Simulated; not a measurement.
# SrTl₂: input and output

The input, for the program (plane waves, PAW):

```yaml
crystal:
  lattice:
    - [0.079492, 4.917873, 0.129611]
    - [5.174899, 0.079492, -0.011456]
    - [2.640533, 2.347788, -5.424147]
  atoms:
    - { symbol: Tl, position: [0.749658, 0.285831, 0.471676] }
    - { symbol: Tl, position: [0.239442, 0.730611, 0.488367] }
    - { symbol: Sr, position: [0.966882, 0.020841, 0.990339] }
kpoints:
  mp_grid: { grid: [4, 4, 4], shift: [0.0, 0.5, 0.5] }
magnetization:
  spin_polarized: false
scf:
  occupations: { method: fermi_dirac, width: 0.0879 }
  lower_state_search: "off"
  max_iter: 200
hamiltonian:
  pseudopotentials: { kind: paw }
  xc: blyp
basis:
  ecutwfc: 420
  fft_grid_basis: typed
output:
  forces: true
  stress: true
  eigenvalues: true
  bader: true
  populations: true
  elf: true
  write_potential: true
  volumetric_format: npy
  dos:
    e_range: [-12, 8]
    de: 0.05
    projected: { site_lists: { Sr: [Sr], Tl: [Tl] } }
checkpoint:
  read: saved_state
```

The run starts from an earlier solution of this cell. 

Parts of the output:

```
Pseudopotentials: kind: paw
Pseudopotential: Tl, paw, valence charge 13, recommended cutoff 420 eV (normal), Tl.paw
Pseudopotential: Sr, paw, valence charge 10, recommended cutoff 420 eV (normal), Sr.paw
Functional definition: BLYP
  exchange = b88_x(beta = beta)
  correlation = lyp_c(a = a, b = b, c = c, d = d)
Crystal: 3 atoms, lattice volume = 139.408 Å³
Basis set: ecut = 420 eV, 2721 PW (Γ), exchange–correlation on 72×72×90 points (8 copies of the dense FFT grid, shifted against one another)
Bands: 22, of which v1, the nominal top of the filled ones, is band 18 counted from 1 (17 counted from 0)
Symmetry: 1 space group operations
Space group: P1 (ITA 1), of the structure as read, at distance tolerance 5.2e-5 Å
k-points: 32 of 64 (time reversal used)
Initial density: read from a saved state, or passed on in memory by an earlier SCF of this step, an earlier step, the calling program or the single point that the run made first
Functional: x = b88, c = lyp
SCF iter   1: F=—  Δρ=2.71e-4  dr2=1.02e-4
SCF iter   2: F=—  Δρ=9.72e-5  dr2=2.14e-5
SCF iter   3: F=—  Δρ=6.71e-5  dr2=1.07e-5
SCF iter   4: F=—  Δρ=1.65e-5  dr2=8.58e-7
SCF iter   5: F=-26501.0747 eV  Δρ=5.42e-6  dr2=7.27e-8
Free energy (F): -26501.0747 eV
Harris-Foulkes:  -26501.0747 eV  (|F-HF|=3.50e-8)
Internal energy: -26500.9749 eV  (E = F + TS)
E sigma→0 (E₀):  -26501.0248 eV
Entropy (-TS):   -0.0999 eV (-33.288 meV/atom)
Fermi energy:    5.9813 eV
--- Forces (eV/Å), atoms counted from 1 ---
  atom   1  Tl    -0.1526    -0.0636     0.0312
  atom   2  Tl     0.1789     0.0117    -0.0482
  atom   3  Sr    -0.0264     0.0519     0.0169
--- Stress (GPa, compression-positive) ---
       -0.9142       0.4749       0.4676
        0.4749      -1.6582      -0.3288
        0.4676      -0.3288      -0.7205
  P = ⅓ Tr σ = -1.0977 GPa (-10.977 kbar)
--- Bader charges: 3 sites ---
  site symbol  charge [e]  shift [e]
     0     Tl     -0.5953     0.0000
     1     Tl     -0.5876     0.0000
     2     Sr      1.1829     0.0000
```

Absolute energies hang on the potentials; compare differences alone.

Origin: a cell with some sites substituted, so it need not be a known compound. Caveats: the k mesh is coarse if the cell is a metal; forces of this functional can be a tenth off on these datasets.

The run behind this (3 atoms in its input) took 27 s of wall time on 2 threads (processor not recorded). The program was a development build.
